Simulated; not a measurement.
# Calculated contact hyperfine fields for Al₂CoO₄

Cell: a computed structure from the Materials Project (it need not be an observed phase), ions relaxed with PBE at fixed cell.

```
Al Co O
1.0
     0.00000    4.04020    4.04020
     4.04020    0.00000    4.04020
     4.04020    4.04020    0.00000
Al Co O
4 2 8
Direct
  0.12500 0.62500 0.12500
  0.62500 0.12500 0.12500
  0.12500 0.12500 0.62500
  0.12500 0.12500 0.12500
  0.50000 0.50000 0.50000
  0.75000 0.75000 0.75000
  0.88901 0.33297 0.88901
  0.36099 0.36099 0.36099
  0.88901 0.88901 0.33297
  0.33297 0.88901 0.88901
  0.91703 0.36099 0.36099
  0.36099 0.36099 0.91703
  0.88901 0.88901 0.88901
  0.36099 0.91703 0.36099
```

Atoms are numbered from 1 in the order listed; like atoms form one site, named after its first atom.

Level of theory: DFT, PBE, plane waves and PAW, scalar-relativistic, collinear spin, 420 eV cutoff, Γ-centred 7×7×7 k-points, Fermi–Dirac smearing 0.02 eV. Start moments as typed (μB): 0 0 0 0 3 -3 0 0 0 0 0 0 0 0 by atom.

B_c = (2μ₀/3)μB(ρ↑ − ρ↓), with the spin density averaged over the Thomson radius around the nucleus, 7.77 T per e/Å³, positive along the up direction of the run. The valence column is what the valence and semicore waves of the PAW files give as listed; the rest comes from solving these waves and the inner shells again in each spin's potential.

**Question.** What moments and contact fields does each site carry?

**Answer.** The cell's net moment is 0.00 μB. One atom of each set is listed; on Co and O some atoms of the set carry the same values with the opposite sign.

| site | atom | m (μB) | B_c (T) | valence column (T) | rest (T) |
| --- | --- | --- | --- | --- | --- |
| Al | 1 | 0.00 | 0.0 | 0.0 | 0.0 |
| Co | 5 | 2.32 | -19.2 | 30.1 | -49.3 |
| O | 7 | -0.07 | -3.5 | -4.3 | 0.8 |

On Co the field amounts to -8.3 T per μB of the site's moment: core polarisation sets it against the moment.

At this cell the PBE pressure is 7 GPa, so with PBE the cell would grow if it were relaxed. The entry's cell may itself be off. The magnetic order is the one that the run reached from its start moments, not necessarily the measured one. Semilocal functionals underestimate core polarisation, so for a given moment the contact field on a magnetic ion comes out too small, by up to a factor of two. Orbital and dipolar fields are left out; they are small for half-filled shells and for d³ or d⁸ ions in regular octahedra, but can rival the contact field on other open-shell ions. The positions come from a relaxation that may have had another order of the moments. The zeros on Al can come from up and down neighbours that cancel in this order.

Timing: the run behind this (14 atoms in its input) took 24 s of wall time on 4 threads of Intel Xeon Platinum 8259CL (Skylake/Cascade Lake), with a peak memory of 0.75 GiB. Command: `dft run input.yaml --threads 4 --pin off --max-ram 8192MiB --backend cpu --events-out ev --progress --plain --runs-dir out`. The host was shared, and the program was a development build.
